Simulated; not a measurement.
# Cl on Co(0001): change of the work function

Aim: the work function of Co(0001) at several coverages of Cl (fcc site), and the dipole that each adsorbate carries.

Program: an electronic-structure code. Level of theory: plane-wave DFT, PBE, built-in PAW (set soft_1); PAW set soft_1. Results are calculated unless marked as measured.

## Step 1: The structure

The cell holds 4 atoms: 4 Co. Its edges and angles: a = 2.510 Å, b = 2.510 Å, c = 24.107 Å, α = 90.0°, β = 90.0°, γ = 60.0°. Vacuum lies along c.

## Step 2: The clean slab

The bare slab comes first, as the zero from which every change is counted. The two lowest layers are held at bulk places and the upper ones relax. The dipole correction removes the false field that a one-sided slab makes across the periodic vacuum, so each face gets a flat vacuum level of its own.

input.yaml

```yaml
crystal:
  lattice:
    - [2.51, 0.0, 0.0]
    - [1.255, 2.1737237635, 0.0]
    - [0.0, 0.0, 24.10683]
  atoms:
    - { symbol: Co, position: [0.6666666667, 0.6666666667, 0.3733381784], spin: 1.7 }
    - { symbol: Co, position: [0.0, 0.0, 0.4577793928], spin: 1.7 }
    - { symbol: Co, position: [0.6666666667, 0.6666666667, 0.5422206072], spin: 1.7 }
    - { symbol: Co, position: [0.0, 0.0, 0.6266618216], spin: 1.7 }
magnetization:
  spin_polarized: true
kpoints:
  mp_grid: { grid: [12, 12, 1] }
hamiltonian:
  xc: pbe
  pseudopotentials: { kind: paw, paw: { folder: soft_1 } }
scf:
  occupations: { method: fermi_dirac, width: 0.1 }
  convergence: { dr2_threshold: 1.0e-08 }
efield:
  axis: 3
  dipole_correction: true
  ramp_position: 0.97
  ramp_width: 0.06
relax:
  f_tol: 0.02
  max_steps: 60
  constraints: [{ sites: [0, 1] }]
output:
  write_potential: true
  write_density: true
  volumetric_format: npy
```

Run with:

```
dft run input.yaml --threads 4 --pin off --max-ram 16384MiB --backend cpu --events-out ev --progress --plain --runs-dir out
```

Numbers of over 12 decimals in the logs are rounded to 6 here.

What it wrote:

```text
Engine: dft, aarch64-unknown-linux-gnu
Pseudopotentials: kind: paw
Pseudopotential: Co, paw, valence charge 17, recommended cutoff 420 eV (normal), soft_1/Co.paw
Functional definition: PBE
  parameter kappa = 0.804
  parameter beta = 0.066725
  exchange = pbe_x(kappa = kappa, mu = beta*pi^2/3)
  correlation = pbe_c(beta = beta)
Crystal: 4 atoms, lattice volume = 131.528 Å³
Basis set: ecut = 420 eV, 2559 PW (Γ), exchange–correlation on 36×36×324 points (8 copies of the dense FFT grid, shifted against one another)
Bands: 45, of which v1, the nominal top of the filled ones, is band 34 counted from 1 (33 counted from 0)
Symmetry: 6 space group operations
k-points: 19 of 144 (time reversal used)
Non-local potential: Co, projectors of the file, l = 0: 3, l = 1: 2, l = 2: 3, l = 3: 1
PAW form: soft (Blöchl's): semilocal exchange-correlation on the pseudo side does not see the compensation charge
PAW one-centre angular grid: Co, 590 points (default); XC on 64 Gauss nodes
Initial density: superposition of atomic densities (neutral atoms: chi_scale 0, normalization atom)
Starting moments: Σ|m| = 6.8 μB on 4 of 4 sites
Initial wavefunctions: pseudopotential atomic-orbital guess
Functional: x = pbe(κ = 0.804, μ = 0.219515), c = pbe(β = 0.066725)
SCF iter   1: F=—  HF=-20501.308748 eV  |F-HF|=—  |Δ(HF+E_count)|=         —  Δρ=4.03e-2 (↑1.29e-2 ↓4.03e-2)  dr2=4.93e0  dr2_m=6.35e-1  M=6.866 μB ∫|m|=7.070 μB  β_m=1.00  ethr=3.10e-3  p=0.000 e·Å  D=4.49e-13 V/Å  ΔV_dip=-0.00 eV  dr2_dipole=3.94e-8  V_vac-E_F(+/−)=7.47/7.47 eV  ⟨swp⟩=10.5  Hψ=8803  notcnv=0  defer=11
Mixer restart at iter 1: flushing history
efield: sawtooth ramp at fractional position 0.9700 (set: `efield.ramp_position`, or a place that a band, a saddle search or an elastic batch's reference lends), width 0.0600; the density the first Hamiltonian is built on has a dipole p = 0.000 e·Å; the dipole correction subtracts the counter field D = 4.49e-13 V/Å, which shifts the + side's vacuum level by -0.00 eV against the − side's; the planar-averaged density in the ramp window peaks in size at 2.3e-6 e/Å³
preconditioner: auto → LDOS  [metal: Δε(μ)=0.018 eV  Ē_g=6.900 eV  σ=0.100 eV  W_gap=0.04  n_scr=18 (ndim 8)  ℏωp=19.4 eV  f_vac=0.597  D(μ)=4.77/eV (n_scr^D=18)]
spin=Collinear: LDOS preconditioning applied to the charge; magnetization (m = ρ↑ − ρ↓) channel mixes plain (no charge-response kernel on spin).
SCF iter   2: F=—  HF=-20500.673509 eV  |F-HF|=—  |Δ(HF+E_count)|=   6.35e-1  Δρ=1.78e-2 (↑1.78e-2 ↓7.18e-3)  dr2=8.51e-1  dr2_m=6.60e-2  M=6.897 μB ∫|m|=7.359 μB  β_m=0.34  ethr=3.10e-3  p=-0.000 e·Å  D=-2.81e-5 V/Å  ΔV_dip=0.00 eV  dr2_dipole=1.10e-7  V_vac-E_F(+/−)=6.69/6.69 eV  ⟨swp⟩=2.9  Hψ=3093  notcnv=0  defer=52
density mixer auto → msr1: a metal under ldos (density of states about μ 3.20 of a free-electron gas's, 18 screened modes)
SCF iter   3: F=—  HF=-20501.864020 eV  |F-HF|=—  |Δ(HF+E_count)|=    1.19e0  Δρ=1.03e-2 (↑1.03e-2 ↓4.06e-3)  dr2=2.39e-1  dr2_m=2.67e-2  M=6.921 μB ∫|m|=7.425 μB  β_m=0.59  ethr=1.25e-3  p=-0.000 e·Å  D=-5.76e-6 V/Å  ΔV_dip=0.00 eV  dr2_dipole=5.90e-8  V_vac-E_F(+/−)=6.16/6.16 eV  ⟨swp⟩=2.9  Hψ=2841  notcnv=0  defer=51
SCF iter   4: F=—  HF=-20503.089464 eV  |F-HF|=—  |Δ(HF+E_count)|=         —  Δρ=6.82e-3 (↑6.82e-3 ↓4.02e-3)  dr2=1.06e-1  dr2_m=4.90e-3  M=6.940 μB ∫|m|=7.560 μB  β_m=0.59  ethr=3.51e-4  p=0.000 e·Å  D=3.93e-6 V/Å  ΔV_dip=-0.00 eV  dr2_dipole=2.16e-8  V_vac-E_F(+/−)=5.34/5.34 eV  ⟨swp⟩=3.6  Hψ=3276  notcnv=0  defer=53
SCF iter   5: F=—  HF=-20503.181654 eV  |F-HF|=—  |Δ(HF+E_count)|=   9.22e-2  Δρ=1.79e-3 (↑1.09e-3 ↓1.79e-3)  dr2=1.42e-2  dr2_m=6.32e-4  M=6.873 μB ∫|m|=7.521 μB  β_m=0.73  ethr=1.56e-4  p=0.000 e·Å  D=2.65e-6 V/Å  ΔV_dip=-0.00 eV  dr2_dipole=3.04e-9  V_vac-E_F(+/−)=5.11/5.11 eV  ⟨swp⟩=2.2  Hψ=3044  notcnv=0  defer=53
SCF iter   6: F=—  HF=-20503.184581 eV  |F-HF|=—  |Δ(HF+E_count)|=   2.93e-3  Δρ=1.14e-3 (↑1.14e-3 ↓5.44e-4)  dr2=2.97e-3  dr2_m=2.18e-4  M=6.860 μB ∫|m|=7.523 μB  β_m=0.71  ethr=2.08e-5  p=0.000 e·Å  D=7.66e-6 V/Å  ΔV_dip=-0.00 eV  dr2_dipole=3.03e-8  V_vac-E_F(+/−)=5.03/5.03 eV  ⟨swp⟩=2.2  Hψ=2672  notcnv=0  defer=54
SCF iter   7: F=—  HF=-20503.184347 eV  |F-HF|=—  |Δ(HF+E_count)|=   2.34e-4  Δρ=6.68e-4 (↑4.82e-4 ↓6.68e-4)  dr2=1.43e-3  dr2_m=4.01e-5  M=6.854 μB ∫|m|=7.521 μB  β_m=0.59  ethr=4.36e-6  p=-0.000 e·Å  D=-5.21e-6 V/Å  ΔV_dip=0.00 eV  dr2_dipole=3.20e-8  V_vac-E_F(+/−)=5.00/5.00 eV  ⟨swp⟩=2.5  Hψ=3260  notcnv=0  defer=53
SCF iter   8: F=—  HF=-20503.183999 eV  |F-HF|=—  |Δ(HF+E_count)|=   3.48e-4  Δρ=2.59e-4 (↑9.16e-5 ↓2.59e-4)  dr2=6.61e-5  dr2_m=2.02e-5  M=6.855 μB ∫|m|=7.525 μB  β_m=0.69  ethr=2.10e-6  p=0.000 e·Å  D=1.47e-6 V/Å  ΔV_dip=-0.00 eV  dr2_dipole=3.59e-10  V_vac-E_F(+/−)=4.99/4.99 eV  ⟨swp⟩=2.2  Hψ=2543  notcnv=0  defer=52
SCF iter   9: F=—  HF=-20503.184036 eV  |F-HF|=—  |Δ(HF+E_count)|=   3.74e-5  Δρ=8.33e-5 (↑4.56e-5 ↓8.33e-5)  dr2=2.29e-5  dr2_m=2.78e-6  M=6.854 μB ∫|m|=7.527 μB  β_m=0.63  ethr=9.72e-8  p=-0.000 e·Å  D=-1.67e-6 V/Å  ΔV_dip=0.00 eV  dr2_dipole=4.03e-11  V_vac-E_F(+/−)=4.98/4.98 eV  ⟨swp⟩=3.1  Hψ=3418  notcnv=0  defer=52
SCF iter  10: F=—  HF=-20503.184036 eV  |F-HF|=—  |Δ(HF+E_count)|=   2.82e-7  Δρ=1.96e-5 (↑1.58e-5 ↓1.96e-5)  dr2=5.51e-7  dr2_m=2.47e-7  M=6.854 μB ∫|m|=7.528 μB  β_m=0.75  ethr=3.37e-8  p=0.000 e·Å  D=1.53e-6 V/Å  ΔV_dip=-0.00 eV  dr2_dipole=1.95e-11  V_vac-E_F(+/−)=4.98/4.98 eV  ⟨swp⟩=2.0  Hψ=2363  notcnv=0  defer=52
SCF iter  11: F=—  HF=-20503.184037 eV  |F-HF|=—  |Δ(HF+E_count)|=   1.37e-6  Δρ=1.65e-5 (↑1.04e-5 ↓1.65e-5)  dr2=4.94e-7  dr2_m=4.82e-8  M=6.854 μB ∫|m|=7.528 μB  β_m=0.88  ethr=8.10e-10  p=-0.000 e·Å  D=-1.68e-6 V/Å  ΔV_dip=0.00 eV  dr2_dipole=3.65e-12  V_vac-E_F(+/−)=4.97/4.97 eV  ⟨swp⟩=3.0  Hψ=3488  notcnv=0  defer=52
SCF iter  12: F=—  HF=-20503.184038 eV  |F-HF|=—  |Δ(HF+E_count)|=   4.08e-7  Δρ=8.34e-6 (↑7.41e-6 ↓8.34e-6)  dr2=1.87e-7  dr2_m=1.05e-8  M=6.854 μB ∫|m|=7.528 μB  β_m=0.68  ethr=7.27e-10  p=0.000 e·Å  D=5.40e-6 V/Å  ΔV_dip=-0.00 eV  dr2_dipole=1.10e-8  V_vac-E_F(+/−)=4.97/4.97 eV  ⟨swp⟩=2.3  Hψ=2915  notcnv=0  defer=52
SCF iter  13: F=—  HF=-20503.184038 eV  |F-HF|=—  |Δ(HF+E_count)|=   1.54e-8  Δρ=2.59e-6 (↑2.36e-6 ↓2.59e-6)  dr2=1.09e-8  dr2_m=4.87e-9  M=6.854 μB ∫|m|=7.529 μB  β_m=0.80  ethr=2.75e-10  p=-0.000 e·Å  D=-1.38e-6 V/Å  ΔV_dip=0.00 eV  dr2_dipole=2.03e-9  V_vac-E_F(+/−)=4.97/4.97 eV  ⟨swp⟩=2.5  Hψ=2836  notcnv=0  defer=52
[...]
preconditioner: auto → LDOS  [metal: Δε(μ)=0.007 eV  Ē_g=6.723 eV  σ=0.100 eV  W_gap=0.02  n_scr=12 (ndim 8)  ℏωp=19.4 eV  f_vac=0.612  D(μ)=3.75/eV (n_scr^D=16)]
spin=Collinear: LDOS preconditioning applied to the charge; magnetization (m = ρ↑ − ρ↓) channel mixes plain (no charge-response kernel on spin).
SCF iter   2: F=—  HF=-20503.207839 eV  |F-HF|=—  |Δ(HF+E_count)|=   9.93e-5  Δρ=1.34e-4 (↑1.34e-4 ↓1.11e-4)  dr2=3.09e-4  dr2_m=1.60e-6  M=6.831 μB ∫|m|=7.491 μB  β_m=0.32  ethr=1.62e-6  p=0.002 e·Å  D=2.56e-3 V/Å  ΔV_dip=-0.06 eV  dr2_dipole=1.17e-4  V_vac-E_F(+/−)=4.93/4.99 eV  ⟨swp⟩=2.0  Hψ=2575  notcnv=0  defer=66
density mixer auto → msr1: a metal under ldos (density of states about μ 2.82 of a free-electron gas's, 18 screened modes)
SCF iter   3: F=—  HF=-20503.207838 eV  |F-HF|=—  |Δ(HF+E_count)|=   9.28e-7  Δρ=1.06e-4 (↑1.06e-4 ↓9.12e-5)  dr2=7.90e-5  dr2_m=5.37e-6  M=6.831 μB ∫|m|=7.491 μB  β_m=0.40  ethr=4.54e-7  p=0.002 e·Å  D=2.44e-3 V/Å  ΔV_dip=-0.06 eV  dr2_dipole=2.42e-5  V_vac-E_F(+/−)=4.93/4.99 eV  ⟨swp⟩=1.7  Hψ=1810  notcnv=0  defer=66
SCF iter   4: F=—  HF=-20503.207851 eV  |F-HF|=—  |Δ(HF+E_count)|=   1.30e-5  Δρ=5.86e-5 (↑5.80e-5 ↓5.86e-5)  dr2=2.43e-5  dr2_m=3.15e-6  M=6.832 μB ∫|m|=7.491 μB  β_m=0.46  ethr=1.16e-7  p=0.002 e·Å  D=2.49e-3 V/Å  ΔV_dip=-0.06 eV  dr2_dipole=6.47e-6  V_vac-E_F(+/−)=4.93/4.99 eV  ⟨swp⟩=1.9  Hψ=2235  notcnv=0  defer=66
SCF iter   5: F=—  HF=-20503.207860 eV  |F-HF|=—  |Δ(HF+E_count)|=   9.49e-6  Δρ=4.34e-5 (↑4.34e-5 ↓3.89e-5)  dr2=3.44e-7  dr2_m=1.93e-6  M=6.832 μB ∫|m|=7.492 μB  β_m=0.68  ethr=3.58e-8  p=0.002 e·Å  D=2.55e-3 V/Å  ΔV_dip=-0.06 eV  dr2_dipole=2.21e-8  V_vac-E_F(+/−)=4.93/4.99 eV  ⟨swp⟩=2.1  Hψ=2326  notcnv=0  defer=66
SCF iter   6: F=—  HF=-20503.207864 eV  |F-HF|=—  |Δ(HF+E_count)|=   3.32e-6  Δρ=2.31e-5 (↑2.31e-5 ↓1.07e-5)  dr2=9.61e-7  dr2_m=2.06e-7  M=6.833 μB ∫|m|=7.493 μB  β_m=0.66  ethr=5.06e-10  p=0.002 e·Å  D=2.58e-3 V/Å  ΔV_dip=-0.06 eV  dr2_dipole=5.98e-8  V_vac-E_F(+/−)=4.92/4.99 eV  ⟨swp⟩=3.0  Hψ=3651  notcnv=0  defer=66
SCF iter   7: F=—  HF=-20503.207863 eV  |F-HF|=—  |Δ(HF+E_count)|=   2.55e-8  Δρ=8.63e-6 (↑6.84e-6 ↓8.63e-6)  dr2=3.23e-7  dr2_m=2.79e-8  M=6.833 μB ∫|m|=7.493 μB  β_m=0.63  ethr=5.06e-10  p=0.002 e·Å  D=2.57e-3 V/Å  ΔV_dip=-0.06 eV  dr2_dipole=8.44e-8  V_vac-E_F(+/−)=4.92/4.99 eV  ⟨swp⟩=2.0  Hψ=3000  notcnv=0  defer=66
SCF iter   8: F=—  HF=-20503.207864 eV  |F-HF|=—  |Δ(HF+E_count)|=   5.83e-8  Δρ=3.65e-6 (↑3.65e-6 ↓3.19e-6)  dr2=2.67e-8  dr2_m=8.75e-9  M=6.833 μB ∫|m|=7.493 μB  β_m=0.62  ethr=4.75e-10  p=0.002 e·Å  D=2.57e-3 V/Å  ΔV_dip=-0.06 eV  dr2_dipole=3.29e-9  V_vac-E_F(+/−)=4.92/4.99 eV  ⟨swp⟩=2.1  Hψ=2470  notcnv=0  defer=66
SCF iter   9: F=—  HF=-20503.207864 eV  |F-HF|=—  |Δ(HF+E_count)|=   1.60e-8  Δρ=1.79e-6 (↑1.67e-6 ↓1.79e-6)  dr2=3.58e-9  dr2_m=2.86e-9  M=6.833 μB ∫|m|=7.493 μB  β_m=0.72  ethr=3.93e-11  p=0.002 e·Å  D=2.57e-3 V/Å  ΔV_dip=-0.06 eV  dr2_dipole=2.95e-10  V_vac-E_F(+/−)=4.92/4.99 eV  ⟨swp⟩=3.1  Hψ=3374  notcnv=0  defer=66
SCF iter  10: F=—  HF=-20503.207864 eV  |F-HF|=—  |Δ(HF+E_count)|=   1.52e-8  Δρ=2.02e-6 (↑1.03e-6 ↓2.02e-6)  dr2=1.23e-8  dr2_m=8.29e-10  M=6.833 μB ∫|m|=7.493 μB  β_m=0.63  ethr=5.27e-12  p=0.002 e·Å  D=2.57e-3 V/Å  ΔV_dip=-0.06 eV  dr2_dipole=1.90e-9  V_vac-E_F(+/−)=4.92/4.99 eV  ⟨swp⟩=2.3  Hψ=3025  notcnv=0  defer=66
SCF iter  11: F=-20503.207864 eV  HF=-20503.207864 eV  |F-HF|=4.66e-9  |Δ(HF+E_count)|=   2.89e-9  Δρ=1.36e-6 (↑5.87e-7 ↓1.36e-6)  dr2=5.07e-9  dr2_m=3.48e-10  M=6.833 μB ∫|m|=7.493 μB  ethr=5.27e-12  p=0.002 e·Å  D=2.57e-3 V/Å  ΔV_dip=-0.06 eV  dr2_dipole=6.71e-10  V_vac-E_F(+/−)=4.92/4.99 eV  ⟨swp⟩=6.8  Hψ=10985  notcnv=0
SCF 4 converged in 11 iterations: F = -20503.207864 eV  dr2 = 5.07e-9
relax step   4: F+E_penalty+E_count = -20503.20786359 eV  Δ(F+E_penalty+E_count) = -2.570e-4 eV  max|allowed force component| = 6.540e-3 eV/Å  Δτ_max = 0.0084 Å  (11 SCF iters, accepted)
NSCF: frozen V_eff on 19 k-points
the band table was solved once a step of the walk had ended and its energy, with any forces and stress, was formed, with the checks that follow a solve (9198 applications of the Hamiltonian). They found nothing against the state; the energy, forces and stress were not computed again (output.eigenvalues in the input reference)
WARN: The output density's exchange-correlation potential varies sharply where the density is thin. Do not read a vacuum level from v_tot or v_xc, or from such a field of the output density. On a cell that repeats whose density bears no net charge and no dipole along the vacuum's axis use v_es (v_loc + v_h of the components); under efield.dipole_correction with no amplitude use v_es + v_field, which holds any externa [...]
SCF converged after 11 iterations
Magnetization: 6.8331 μB (37.4165 up, 30.5835 down)
Absolute magnetization: 7.4999 μB (∫|ρ↑−ρ↓|, with the PAW one-centre terms)
Spin contamination: 0.1414 ħ² per cell (⟨S²⟩ above its minimum at these occupations)
Per-site moments (μB) at R_I (Å): [(1.818100, 1.030734), (1.756460, 1.030734), (1.740687, 1.000610), (1.791097, 1.000610)]
Free energy (F): -20503.207864 eV
Harris-Foulkes:  -20503.207864 eV  (|F-HF|=4.66e-9)
Internal energy: -20503.077990 eV  (E = F + TS)
E sigma→0 (E₀):  -20503.142927 eV
Entropy (-TS):   -0.129873 eV (-32.468 meV/atom)
Fermi energy:    2.956981 eV
Dipole field:    D = 0.002616 V/Å  (p = 0.001901 e·Å, saw-weighted, corrected)
Work function:   Φ+ = 4.9240 eV   Φ− = 4.9870 eV
Levels:          The Fermi level and band energies are counted from a zero that moves with the ramp; work functions are not
--- Per-component energies (eV) ---
  E_band       = -2041.579771
  E_kinetic    = 1162.427023
  E_local      = -150620.627817  (includes V_loc(G=0)·N_el)
  E_nonlocal   = 1739.920047
  E_hartree    = 74183.147293
  E_xc         = -365.452886
  E_vxc        = -470.054450  (∫ρ·V_xc dr)
  E_paw        = -6287.849009  (= ΣΔE_a)
  E_vpaw       = -2219.548606  (= ΣTr[D̂ρ^β])
  E_aug_tail   = -0.000079  (compensation charges beyond the density's cutoff)
  E_efield     = 0.000002  (sawtooth field / dipole correction)
  E_vefield    = 0.003161  (∫n·V_field dr)
  E_ewald      = 59685.357435
  E_smearing   = -0.129873  (= −TS)
  E_closure    = 0.000000  (closes the sum)
  Σ components = -20503.207864   (vs F -20503.207864, Δ=0.00e0)
--- Forces (eV/Å), atoms counted from 1 ---
  atom   1  Co     0.00000000     0.00000000     0.50182371
  atom   2  Co    -0.00000000     0.00000000    -0.49934403
  atom   3  Co     0.00000000    -0.00000000     0.00404317
  atom   4  Co    -0.00000000    -0.00000000    -0.00654042
  max |Σ_I F_I| component: 1.76e-5 eV/Å
--- Band table (eV; the first three rows and the last of 38) ---
  k-point 0 ↑: bands = [... 30 lower, 0.6055, 1.1344, 1.1344, 1.5284, 1.5284, 1.8876, 1.8876, 2.0281, ... 7 higher]
  k-point 1 ↑: bands = [... 30 lower, 0.6961, 1.0423, 1.1044, 1.3879, 1.5066, 1.5381, 1.7933, 1.8872, ... 7 higher]
  k-point 2 ↑: bands = [... 30 lower, 0.8066, 0.9438, 1.0360, 1.1469, 1.4410, 1.4754, 1.8835, 2.0856, ... 7 higher]
  k-point 18 ↓: bands = [... 30 lower, 3.1155, 3.7221, 3.7516, 3.8056, 3.9147, 3.9581, 8.5183, 8.9049, ... 7 higher]
--- Relaxed structure (4 steps of the walk, 4 accepted, 0 SCFs on fresh bases) ---
  F+E_penalty+E_count = -20503.20786359 eV   max|allowed force component| = 6.540e-3 eV/Å
  atoms:
    - { symbol: Co, position: [0.666667, 0.666667, 0.373338] }
    - { symbol: Co, position: [0.0, 0.0, 0.4577793928] }
    - { symbol: Co, position: [0.666667, 0.666667, 0.542622] }
    - { symbol: Co, position: [-4.1191912703873556e-18, 0, 0.623316] }
```

Run time: 34 s. Hardware: 4 threads of Arm Neoverse V1, shared host; peak memory 0.53 GiB; 2.2 min of CPU time.

Relaxation path:

| step | energy less that of the first step (eV) | largest force component (eV/Å) |
| --- | --- | --- |
| 1 | 0.0000 | 0.4884 |
| 2 | -0.0156 | 0.3159 |
| 3 | -0.0236 | 0.0610 |
| 4 | -0.0238 | 0.0065 |

Forces are held to the 6 operations that the run works with; a distortion that breaks them can't arise in this run.

The atoms that moved most (Å):

| atom | dx | dy | dz | length |
| --- | --- | --- | --- | --- |
| Co4 | 0.000 | 0.000 | -0.081 | 0.081 |
| Co3 | 0.000 | 0.000 | 0.010 | 0.010 |

Final coordinates:

```xyz
4
Lattice="2.5100 0.0000 0.0000 1.2550 2.1737 0.0000 0.0000 0.0000 24.1068" Properties=species:S:1:pos:R:3
Co    2.5100    1.4491    9.0000
Co    0.0000    0.0000   11.0356
Co    2.5100    1.4491   13.0809
Co    0.0000    0.0000   15.0262
```

Numbers from this step:

| Item | Value |
| --- | --- |
| energy at zero smearing | -20503.1429 eV |
| total moment | 6.833 μB |
| site moments | 1.818, 1.756, 1.741, 1.791 μB |
| work function, upper face | 4.924 eV |
| work function, lower face | 4.987 eV |
| dipole along the normal | 0.001901 e·Å |
| step between the vacuum levels | -0.06303 eV |

Running mean over 2.03561 Å of the planar mean; the ramp of the sawtooth is left out. The electron's electrostatic potential energy less the Fermi level by z:

| z (Å) | electron's electrostatic potential energy less the Fermi level (eV) |
| --- | --- |
| 3.0 | 4.99 |
| 3.5 | 4.99 |
| 4.0 | 4.99 |
| 4.5 | 4.99 |
| 5.0 | 4.98 |
| 5.5 | 4.97 |
| 6.0 | 4.92 |
| 6.5 | 4.76 |
| 7.0 | 4.21 |
| 7.5 | 1.86 |
| 8.0 | -3.22 |
| 8.5 | -8.08 |
| 9.0 | -9.85 |
| 9.5 | -10.0 |
| 10.0 | -10.1 |
| 10.5 | -10.1 |
| 11.0 | -10.1 |
| 11.5 | -10.1 |
| 12.0 | -10.0 |
| 12.5 | -10.1 |
| 13.0 | -10.2 |
| 13.5 | -10.6 |
| 14.0 | -11.0 |
| 14.5 | -10.7 |
| 15.0 | -10.00 |
| 15.5 | -8.28 |
| 16.0 | -3.53 |
| 16.5 | 1.63 |
| 17.0 | 4.09 |
| 17.5 | 4.69 |
| 18.0 | 4.86 |
| 18.5 | 4.91 |
| 19.0 | 4.92 |
| 19.5 | 4.92 |
| 20.0 | 4.92 |
| 20.5 | 4.92 |
| 21.0 | 4.92 |

Site moment by atom:

| atom | site moment (μB) |
| --- | --- |
| Co1 | 1.82 |
| Co2 | 1.76 |
| Co3 | 1.74 |
| Co4 | 1.79 |

The relaxation took 4 steps and lowered the energy by 0.024 eV; the largest force on the free atoms ends at 0.0065 eV/Å.

The work function of the upper face is 4.92 eV.

(Part 1 of 4 ends here.)

[Logs are printed without paths, hosts, clocks, repeated set-up lines and the standing remarks that a program may print on its own settings, such as how far it seeks lower states.]

[Hosts, paths, dates, database ids (printed as entryN), source tags and the programs' standing remarks are cut or masked in the printed files.]

[Maps of the electrostatic potential energy from the program leave out the sawtooth potential of an applied field or a dipole correction, so their vacuum need not be flat; planar profiles and work functions include it.]
